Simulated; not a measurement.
Runs of the program on CsRe. Symmetry: F-43m, No. 216, cubic system. The conventional cell has a = 6.845 Å, b = 6.845 Å, c = 6.845 Å, α = 90.00°, β = 90.00°, γ = 90.00°. Around Cs (site symmetry -43m) lie 4 Re at 2.96 Å. Re (site symmetry -43m) has 4 Cs at 2.96 Å as nearest neighbours. The cell was built by a generator and needn't be a form met in nature.

```csv
task,level,cutoff (eV),points for each segment of the path,gap on the mesh (eV),pressure (GPa)
band structure,PBE,420,14,none,-1.5
band structure,PBEsol,420,14,none,(a)
band structure,RPBE,420,14,none,-0.2
single point,PBE,420,-,none,-1.5
band structure,BLYP,420,14,none,1.5
band structure,revPBE,420,14,none,-0.6
band structure,r2SCAN,500,14,none,(b)
band structure,LDA,420,14,none,-4.6
```

Alike in all rows: potentials or basis built-in PAW; no spin polarisation; cell as given; k mesh 7 × 7 × 7; smearing fermi-dirac 0.05 eV.

Question: Estimate the missing entries.

Answer: (a) -3.7; (b) -2.1.

Caveats: spin-orbit coupling is left out, which moves the levels of the heavy elements (some runs); the PAW data sets come from PBE, with cores solved anew for the run's functional, which leaves a small shift of forces and pressure (some runs).

A k mesh can miss the band edges, and the runs leave out spin-orbit coupling on Cs, Re.

A gap of «none» marks a metal or a gap under the smearing width.

Time and hardware: 8 timed runs behind this (inputs of 2 atoms) needed 1.4 to 10 s of wall time each (median 5.4 s), on 2 threads of Arm Neoverse V2. Of these: PBE single point, 1.4 s; PBEsol band structure, 5.3 s; BLYP band structure, 5.3 s; RPBE band structure, 5.5 s; LDA band structure, 7.6 s; r2SCAN band structure, 10 s. This isn't a like-for-like benchmark. The hosts were shared with other jobs. The program was a development build.
